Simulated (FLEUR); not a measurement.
# CoO (P-6m2) in FLEUR: single point with r2SCAN+U

Aim: the single point of CoO with r2SCAN+U.

All numbers are computed with FLEUR MaX-R8.1 (later development tree); they aren't measurements. Logs are shortened: lines on timing, memory, paths and dates and some standing lists are left out, and cuts for length are marked.

### 1 The crystal as given

Symmetry: P-6m2, No. 187, hexagonal system. The conventional cell has a = 2.856 Å, b = 2.856 Å, c = 2.788 Å, α = 90.00°, β = 90.00°, γ = 120.00°. Co (site symmetry -6m2) has 6 O at 2.16 Å as nearest neighbours. O (site symmetry -6m2) has 6 Co at 2.16 Å as nearest neighbours.

Measurements of this composition are mostly on another form, of space group No. 225.

### 2 Single point, r2SCAN+U

The input, inp.xml:

```xml
<?xml version="1.0" encoding="UTF-8" standalone="no"?>
<fleurInput fleurInputVersion="0.39">
   <comment>
      CoO                                                                                                 
   </comment>
   <calculationSetup>
      <cutoffs Kmax="4.58" Gmax="14.2" GmaxXC="14.2" numbands="0"/>
      <scfLoop itmax="100" minDistance="0.0002" maxIterBroyd="50" imix="Anderson" alpha="0.05" precondParam="0.0" spinf="2.0" sdNocoIR="T"/>
      <coreElectrons ctail="F" frcor="F" kcrel="0" coretail_lmax="0"/>
      <xcFunctional name="LibXC" relativisticCorrections="F">
         <LibXCName exchange="mgga_x_r2scan" correlation="mgga_c_r2scan"/>
         <AuxGGA exchange="117" correlation="130"/>
      </xcFunctional>
      <magnetism jspins="1"/>
      <soc l_soc="F" theta="0.0" phi="0.0" spav="F"/>
      <expertModes spex="0" secvar="F"/>
      <geometryOptimization l_f="F" forcealpha="1.0" forcemix="BFGS" epsdisp="0.00001" epsforce="0.00001"/>
      <ldaU l_linMix="F" mixParam="0.05" spinf="1.0"/>
   </calculationSetup>
   <cell>
      <bzIntegration valenceElectrons="23.0" mode="gauss" fermiSmearingEnergy="0.00183747">
         <kPointListSelection listName="default-1"/>
         <!-- k-points included here -->
         <xi:include xmlns:xi="http://www.w3.org/2001/XInclude" href="kpts.xml"> </xi:include>
      </bzIntegration>
      <!-- symmetry operations included here -->
      <xi:include xmlns:xi="http://www.w3.org/2001/XInclude" href="sym.xml"> </xi:include>
      <bulkLattice scale="1.0">
         <bravaisMatrix>
            <row-1>    5.3976232702594942    -0.0000000037794522     0.0000000000000000</row-1>
            <row-2>   -2.6988116318227258     4.6744788739961285     0.0000000000000000</row-2>
            <row-3>    0.0000000000000000     0.0000000000000000     5.2678128848465535</row-3>
         </bravaisMatrix>
      </bulkLattice>
   </cell>
   <atomSpecies>
      <species name="Cobalt (Co)" element="Co" atomicNumber="27">
         <mtSphere radius="2.14" gridPoints="707" logIncrement="0.017"/>
         <atomicCutoffs lmax="9" lnonsphr="9"/>
         <electronConfig flipSpins="F">
            <coreConfig>(1s1/2) (2s1/2) (2p1/2) (2p3/2)</coreConfig>
            <valenceConfig>(3s1/2) (3p1/2) (3p3/2) (4s1/2) (3d3/2) (3d5/2)</valenceConfig>
            <stateOccupation state="(3d3/2)" spinUp="1.400000" spinDown="1.400000"/>
            <stateOccupation state="(3d5/2)" spinUp="2.100000" spinDown="2.100000"/>
         </electronConfig>
         <energyParameters s="4" p="4" d="3" f="4"/>
         <ldaU l="2" U="1" J="0.0" l_amf="F"/>
         <lo type="SCLO" l="0" n="3" eDeriv="0"/>
         <lo type="SCLO" l="1" n="3" eDeriv="0"/>
         <lo type="SCLO" l="1" n="3" eDeriv="1"/>
         <lo type="SCLO" l="3" n="4" eDeriv="2"/>
      </species>
      <species name="Oxygen (O)" element="O" atomicNumber="8">
         <mtSphere radius="1.64" gridPoints="543" logIncrement="0.02"/>
         <atomicCutoffs lmax="8" lnonsphr="8"/>
         <electronConfig flipSpins="F">
            <coreConfig>(1s1/2)</coreConfig>
            <valenceConfig>(2s1/2) (2p1/2) (2p3/2)</valenceConfig>
            <stateOccupation state="(2p1/2)" spinUp="0.666667" spinDown="0.666667"/>
            <stateOccupation state="(2p3/2)" spinUp="1.333333" spinDown="1.333333"/>
         </electronConfig>
         <energyParameters s="2" p="2" d="3" f="4"/>
         <lo type="SCLO" l="0" n="2" eDeriv="2"/>
         <lo type="SCLO" l="1" n="2" eDeriv="2"/>
         <lo type="SCLO" l="2" n="3" eDeriv="2"/>
      </species>
   </atomSpecies>
   <atomGroups>
      <atomGroup species="Cobalt (Co)">
         <relPos label="                   1">.0000000000 .0000000000 .0000000000</relPos>
         <force calculate="T" relaxXYZ="TTT"/>
      </atomGroup>
      <atomGroup species="Oxygen (O)">
         <relPos label="                   2">-1.000/3.000 1.000/3.000 1.000/2.000</relPos>
         <force calculate="T" relaxXYZ="TTT"/>
      </atomGroup>
   </atomGroups>
   <output dos="F" band="F" slice="F">
      <checks vchk="F" cdinf="F"/>
      <bandDOS minEnergy="-.5*Htr" maxEnergy="0.5*Htr" sigma="0.015" storeEVData="T"/>
      <vacuumDOS vacdos="F" integ="F" star="F" nstars="0" locx1="0.0" locy1="0.0" locx2="0.0" locy2="0.0" nstm="0" tworkf="0.0"/>
      <unfoldingBand unfoldBand="F" supercellX="1" supercellY="1" supercellZ="1"/>
      <plotting iplot="0" polar="F">
         <plot TwoD="T" vec1="  1.0  0.0  0.0" vec2="  0.0  1.0  0.0" vec3="  0.0  0.0  1.0" zero="  0.0  0.0  0.0" file="plot"/>
      </plotting>
      <chargeDensitySlicing numkpt="0" minEigenval="0.0" maxEigenval="0.0" nnne="0" pallst="F"/>
      <specialOutput eonly="F"/>
      <moessbauerParams electricFieldGradient="T" isomerShift="T" coreHyperfine="T" valenceHyperfine="T"/>
      <magneticCircularDichroism mcd="F" energyLo="-10.0" energyUp="0.0"/>
   </output>
  <!-- We include the file relax.xml here to enable relaxations (see documentation) -->
  <xi:include xmlns:xi="http://www.w3.org/2001/XInclude" href="relax.xml"> <xi:fallback/> </xi:include>
</fleurInput>
```

The input, crystal.txt:

```
CoO
&input cartesian=F /
2.8562992277  -0.0000000020  0.0000000000
-1.4281496121  2.4736276930  0.0000000000
0.0000000000  0.0000000000  2.7876065300
1.8897261246
1.0 1.0 1.0

2
27 0.0000000000  0.0000000000  0.0000000000
8 0.6666666667  0.3333333333  0.5000000000

&kpt div1=8 div2=8 div3=7 gamma=T /
```

Potentials or basis: all-electron, FLAPW.

Run with:

```sh
$ inpgen -f crystal.txt -profile fastHighL
$ # inp.xml edited to the form shown
$ fleur_MPI
```

Standard output:

```text
Welcome to FLEUR        (www.flapw.de)
      MaX-Release 8.1          (www.max-centre.eu)
 func_ids         498         497         498         497
 MetaGGA potential functional detected - V_tau will be computed
 Auxiliary Potential for radial basis: exchange=         117  correlation=         130
The functional 'Re-regularized SCAN exchange by Furness et al' is an exchange functional, it belongs to the 'MGGA' family and is defined in the reference(s):
[1] J. W. Furness, A. D. Kaplan, J. Ning, J. P. Perdew, and J. Sun.,  J. Phys. Chem. Lett. 11, 8208-8215 (2020)
[2] J. W. Furness, A. D. Kaplan, J. Ning, J. P. Perdew, and J. Sun.,  J. Phys. Chem. Lett. 11, 9248-9248 (2020)
The functional 'Re-regularized SCAN correlation by Furness et al' is a correlation functional, it belongs to the 'MGGA' family and is defined in the reference(s):
[1] J. W. Furness, A. D. Kaplan, J. Ning, J. P. Perdew, and J. Sun.,  J. Phys. Chem. Lett. 11, 8208-8215 (2020)
[2] J. W. Furness, A. D. Kaplan, J. Ning, J. P. Perdew, and J. Sun.,  J. Phys. Chem. Lett. 11, 9248-9248 (2020)
 Using same functional for VXC and EXC

 ========== k-point set info ==========
 Selected k-point list: default-1
 k-point list type: mesh
 8 x 8 x 7
 Number of k points: 40

 ------------Calculation Setup---------------------------
 Number of MPI-tasks      :            1
 Number of PE/node        :            1
 Number of OMP-threads    :            1
 Most efficient MPI parallelization for:
           1           2           4           5           8          10          20          40
 Additional eigenvalue parallelization possible
 Number of basis functions:          279
 Approximate size of matrices (H+S) per k-point:         0.002 GB
 --------------------------------------------------------
The functional 'Hammer, Hansen, and Norskov' is an exchange functional, it belongs to the 'GGA' family and is defined in the reference(s):
[1] B. Hammer, L. B. Hansen, and J. K. Nørskov.,  Phys. Rev. B 59, 7413 (1999)
The functional 'Perdew, Burke & Ernzerhof' is a correlation functional, it belongs to the 'GGA' family and is defined in the reference(s):
[1] J. P. Perdew, K. Burke, and M. Ernzerhof.,  Phys. Rev. Lett. 77, 3865 (1996)
[2] J. P. Perdew, K. Burke, and M. Ernzerhof.,  Phys. Rev. Lett. 78, 1396 (1997)
 Using same functional for VXC and EXC
 Using auxiliary GGA potential for the first iteration of MetaGGA calculation.
 no density matrix found ... skipping LDA+U
 Reset of history
 Reset of history
 Reset of history
 Iteration:     1   Distance:      29.23656642 me/bohr^3
The functional 'Hammer, Hansen, and Norskov' is an exchange functional, it belongs to the 'GGA' family and is defined in the reference(s):
[1] B. Hammer, L. B. Hansen, and J. K. Nørskov.,  Phys. Rev. B 59, 7413 (1999)
The functional 'Perdew, Burke & Ernzerhof' is a correlation functional, it belongs to the 'GGA' family and is defined in the reference(s):
[1] J. P. Perdew, K. Burke, and M. Ernzerhof.,  Phys. Rev. Lett. 77, 3865 (1996)
[2] J. P. Perdew, K. Burke, and M. Ernzerhof.,  Phys. Rev. Lett. 78, 1396 (1997)
 Using same functional for VXC and EXC
 Iteration:     2   Distance:      33.29867042 me/bohr^3
The functional 'Hammer, Hansen, and Norskov' is an exchange functional, it belongs to the 'GGA' family and is defined in the reference(s):
[1] B. Hammer, L. B. Hansen, and J. K. Nørskov.,  Phys. Rev. B 59, 7413 (1999)
The functional 'Perdew, Burke & Ernzerhof' is a correlation functional, it belongs to the 'GGA' family and is defined in the reference(s):
[1] J. P. Perdew, K. Burke, and M. Ernzerhof.,  Phys. Rev. Lett. 77, 3865 (1996)
[2] J. P. Perdew, K. Burke, and M. Ernzerhof.,  Phys. Rev. Lett. 78, 1396 (1997)
 Using same functional for VXC and EXC
 Iteration:     3   Distance:      31.29386920 me/bohr^3
The functional 'Hammer, Hansen, and Norskov' is an exchange functional, it belongs to the 'GGA' family and is defined in the reference(s):
[1] B. Hammer, L. B. Hansen, and J. K. Nørskov.,  Phys. Rev. B 59, 7413 (1999)
The functional 'Perdew, Burke & Ernzerhof' is a correlation functional, it belongs to the 'GGA' family and is defined in the reference(s):
[1] J. P. Perdew, K. Burke, and M. Ernzerhof.,  Phys. Rev. Lett. 77, 3865 (1996)
[2] J. P. Perdew, K. Burke, and M. Ernzerhof.,  Phys. Rev. Lett. 78, 1396 (1997)
 Using same functional for VXC and EXC
 Iteration:     4   Distance:      13.56276410 me/bohr^3
The functional 'Hammer, Hansen, and Norskov' is an exchange functional, it belongs to the 'GGA' family and is defined in the reference(s):
[1] B. Hammer, L. B. Hansen, and J. K. Nørskov.,  Phys. Rev. B 59, 7413 (1999)
The functional 'Perdew, Burke & Ernzerhof' is a correlation functional, it belongs to the 'GGA' family and is defined in the reference(s):
[1] J. P. Perdew, K. Burke, and M. Ernzerhof.,  Phys. Rev. Lett. 77, 3865 (1996)
[2] J. P. Perdew, K. Burke, and M. Ernzerhof.,  Phys. Rev. Lett. 78, 1396 (1997)
 Using same functional for VXC and EXC
 Iteration:     5   Distance:      10.38328535 me/bohr^3
The functional 'Hammer, Hansen, and Norskov' is an exchange functional, it belongs to the 'GGA' family and is defined in the reference(s):
[1] B. Hammer, L. B. Hansen, and J. K. Nørskov.,  Phys. Rev. B 59, 7413 (1999)
The functional 'Perdew, Burke & Ernzerhof' is a correlation functional, it belongs to the 'GGA' family and is defined in the reference(s):
[1] J. P. Perdew, K. Burke, and M. Ernzerhof.,  Phys. Rev. Lett. 77, 3865 (1996)
[2] J. P. Perdew, K. Burke, and M. Ernzerhof.,  Phys. Rev. Lett. 78, 1396 (1997)
 Using same functional for VXC and EXC
 Iteration:     6   Distance:       6.40189594 me/bohr^3
The functional 'Hammer, Hansen, and Norskov' is an exchange functional, it belongs to the 'GGA' family and is defined in the reference(s):
[1] B. Hammer, L. B. Hansen, and J. K. Nørskov.,  Phys. Rev. B 59, 7413 (1999)
The functional 'Perdew, Burke & Ernzerhof' is a correlation functional, it belongs to the 'GGA' family and is defined in the reference(s):
[1] J. P. Perdew, K. Burke, and M. Ernzerhof.,  Phys. Rev. Lett. 77, 3865 (1996)
[2] J. P. Perdew, K. Burke, and M. Ernzerhof.,  Phys. Rev. Lett. 78, 1396 (1997)
 Using same functional for VXC and EXC
 Iteration:     7   Distance:       1.49636133 me/bohr^3
The functional 'Hammer, Hansen, and Norskov' is an exchange functional, it belongs to the 'GGA' family and is defined in the reference(s):
[1] B. Hammer, L. B. Hansen, and J. K. Nørskov.,  Phys. Rev. B 59, 7413 (1999)
The functional 'Perdew, Burke & Ernzerhof' is a correlation functional, it belongs to the 'GGA' family and is defined in the reference(s):
[1] J. P. Perdew, K. Burke, and M. Ernzerhof.,  Phys. Rev. Lett. 77, 3865 (1996)
[2] J. P. Perdew, K. Burke, and M. Ernzerhof.,  Phys. Rev. Lett. 78, 1396 (1997)
 Using same functional for VXC and EXC
 Iteration:     8   Distance:       1.34438583 me/bohr^3
The functional 'Hammer, Hansen, and Norskov' is an exchange functional, it belongs to the 'GGA' family and is defined in the reference(s):
[1] B. Hammer, L. B. Hansen, and J. K. Nørskov.,  Phys. Rev. B 59, 7413 (1999)
The functional 'Perdew, Burke & Ernzerhof' is a correlation functional, it belongs to the 'GGA' family and is defined in the reference(s):
[1] J. P. Perdew, K. Burke, and M. Ernzerhof.,  Phys. Rev. Lett. 77, 3865 (1996)
[2] J. P. Perdew, K. Burke, and M. Ernzerhof.,  Phys. Rev. Lett. 78, 1396 (1997)
 Using same functional for VXC and EXC
 Iteration:     9   Distance:       0.39615406 me/bohr^3
[... 15 lines left out ...]
[1] B. Hammer, L. B. Hansen, and J. K. Nørskov.,  Phys. Rev. B 59, 7413 (1999)
The functional 'Perdew, Burke & Ernzerhof' is a correlation functional, it belongs to the 'GGA' family and is defined in the reference(s):
[1] J. P. Perdew, K. Burke, and M. Ernzerhof.,  Phys. Rev. Lett. 77, 3865 (1996)
[2] J. P. Perdew, K. Burke, and M. Ernzerhof.,  Phys. Rev. Lett. 78, 1396 (1997)
 Using same functional for VXC and EXC
 Iteration:    12   Distance:       0.04679001 me/bohr^3
The functional 'Hammer, Hansen, and Norskov' is an exchange functional, it belongs to the 'GGA' family and is defined in the reference(s):
[1] B. Hammer, L. B. Hansen, and J. K. Nørskov.,  Phys. Rev. B 59, 7413 (1999)
The functional 'Perdew, Burke & Ernzerhof' is a correlation functional, it belongs to the 'GGA' family and is defined in the reference(s):
[1] J. P. Perdew, K. Burke, and M. Ernzerhof.,  Phys. Rev. Lett. 77, 3865 (1996)
[2] J. P. Perdew, K. Burke, and M. Ernzerhof.,  Phys. Rev. Lett. 78, 1396 (1997)
 Using same functional for VXC and EXC
 Iteration:    13   Distance:       0.02620598 me/bohr^3
The functional 'Hammer, Hansen, and Norskov' is an exchange functional, it belongs to the 'GGA' family and is defined in the reference(s):
[1] B. Hammer, L. B. Hansen, and J. K. Nørskov.,  Phys. Rev. B 59, 7413 (1999)
The functional 'Perdew, Burke & Ernzerhof' is a correlation functional, it belongs to the 'GGA' family and is defined in the reference(s):
[1] J. P. Perdew, K. Burke, and M. Ernzerhof.,  Phys. Rev. Lett. 77, 3865 (1996)
[2] J. P. Perdew, K. Burke, and M. Ernzerhof.,  Phys. Rev. Lett. 78, 1396 (1997)
 Using same functional for VXC and EXC
 Iteration:    14   Distance:       0.00650371 me/bohr^3
The functional 'Hammer, Hansen, and Norskov' is an exchange functional, it belongs to the 'GGA' family and is defined in the reference(s):
[1] B. Hammer, L. B. Hansen, and J. K. Nørskov.,  Phys. Rev. B 59, 7413 (1999)
The functional 'Perdew, Burke & Ernzerhof' is a correlation functional, it belongs to the 'GGA' family and is defined in the reference(s):
[1] J. P. Perdew, K. Burke, and M. Ernzerhof.,  Phys. Rev. Lett. 77, 3865 (1996)
[2] J. P. Perdew, K. Burke, and M. Ernzerhof.,  Phys. Rev. Lett. 78, 1396 (1997)
 Using same functional for VXC and EXC
 Iteration:    15   Distance:       0.00150593 me/bohr^3
The functional 'Hammer, Hansen, and Norskov' is an exchange functional, it belongs to the 'GGA' family and is defined in the reference(s):
[1] B. Hammer, L. B. Hansen, and J. K. Nørskov.,  Phys. Rev. B 59, 7413 (1999)
The functional 'Perdew, Burke & Ernzerhof' is a correlation functional, it belongs to the 'GGA' family and is defined in the reference(s):
[1] J. P. Perdew, K. Burke, and M. Ernzerhof.,  Phys. Rev. Lett. 77, 3865 (1996)
[2] J. P. Perdew, K. Burke, and M. Ernzerhof.,  Phys. Rev. Lett. 78, 1396 (1997)
 Using same functional for VXC and EXC
 Iteration:    16   Distance:       0.00023039 me/bohr^3
The functional 'Hammer, Hansen, and Norskov' is an exchange functional, it belongs to the 'GGA' family and is defined in the reference(s):
[1] B. Hammer, L. B. Hansen, and J. K. Nørskov.,  Phys. Rev. B 59, 7413 (1999)
The functional 'Perdew, Burke & Ernzerhof' is a correlation functional, it belongs to the 'GGA' family and is defined in the reference(s):
[1] J. P. Perdew, K. Burke, and M. Ernzerhof.,  Phys. Rev. Lett. 77, 3865 (1996)
[2] J. P. Perdew, K. Burke, and M. Ernzerhof.,  Phys. Rev. Lett. 78, 1396 (1997)
 Using same functional for VXC and EXC
 Iteration:    17   Distance:       0.00007859 me/bohr^3

 ********************************************************************
 Run finished successfully
 Stop message:
   all done
 ********************************************************************
```

Run time: 31 s. Hardware: 1 thread of Arm Neoverse V2, shared host; peak memory 0.09 GiB.

Results:

| Property | Result |
| --- | --- |
| Free energy | -39968.3254 eV |
| Valence electrons inside the program's atomic spheres | Co 15.41; O 5.19 (radii Co 2.14, O 1.64 bohr) |

Levels at points of the mesh, in eV from the Fermi level:
| k point | band 7 | band 8 | band 9 | band 10 | band 11 | band 12 | band 13 | band 14 | band 15 | band 16 |
| --- | --- | --- | --- | --- | --- | --- | --- | --- | --- | --- |
| (0.00, 0.00, 0.00) | -4.21 | -3.79 | -3.23 | -0.33 | -0.33 | 0.09 | 0.09 | 1.39 | 15.71 | 17.42 |
| (0.00, 0.50, 0.00) | -4.53 | -3.98 | -2.72 | -0.62 | -0.49 | -0.23 | 0.94 | 6.39 | 9.53 | 16.06 |

Eigenvalues of the final occupation matrices:
| site | spin | trace | eigenvalues |
| --- | --- | --- | --- |
| atom type 1 | 1 | 7.03 | 0.99 0.99 1.61 1.61 1.84 |

Core levels (eV from the Fermi level):
```
atom                                                   levels
1 Co  1s1/2 -7584.5, 2s1/2 -890.6, 2p1/2 -771.3, 2p3/2 -756.4
 2 O                                             1s1/2 -507.5
```

Caveat: with Gaussian smearing the program prints no entropy term, so the energy of a metal isn't a free energy; the meta-GGA is that of a development version, with a GGA for the radial functions and cores and without core tails; the run has no spin polarisation.
